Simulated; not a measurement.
All cells: G0W0@PBE, full frequency by contour deformation, hard PAW set made for 700 eV, band sums completed; response cutoff 200 eV, empty bands to 110 eV before completion, primitive cells on a 4×4×4 mesh, no spin-orbit coupling. Band edges are those of the mesh. The build that completes the sums treats q → 0 its own way. The mesh is coarse, the sums aren't at the basis limit and many cells are compressed or hypothetical, so the values aren't those of the ambient crystals.

(1) Order these cells by the G0W0 correction to the gap between the Kohn-Sham band edges, largest first.
A.
```
B As
1.0
     0.00000    2.37000    2.37000
     2.37000    0.00000    2.37000
     2.37000    2.37000    0.00000
B As
1 1
Direct
  0.00000 0.00000 0.00000
  0.25000 0.25000 0.25000
```
B.
```
Ba O
1.0
     0.00000    2.54840    2.54840
     2.54840    0.00000    2.54840
     2.54840    2.54840    0.00000
Ba O
1 1
Cartesian
  0.0000 0.0000 0.0000
  2.5484 2.5484 2.5484
```
C.
```
Os O
1.0
     0.00000    2.42500    2.42500
     2.42500    0.00000    2.42500
     2.42500    2.42500    0.00000
Os O
1 2
Direct
  0.00000 0.00000 0.00000
  0.25000 0.25000 0.25000
  0.75000 0.75000 0.75000
```
D.
```yaml
crystal:
  lattice:
    - [0.00000, 2.03133, 2.03133]
    - [2.03133, 0.00000, 2.03133]
    - [2.03133, 2.03133, 0.00000]
  atoms:
    - { symbol: Mg, position: [0.00000, 0.00000, 0.00000] }
    - { symbol: O, position: [0.50000, 0.50000, 0.50000] }
```

## Answers

(1) D (3.11 eV), B (1.64 eV), C (0.91 eV), A (0.67 eV).

This ran on a trial build of the method. Model cells at fixed atoms, which needn't be the relaxed known crystals. OsO2: open d or f shells are treated without spin polarisation, so the state needn't be the lowest. The mesh overscreens BAs strongly, which shrinks the G0W0 correction.
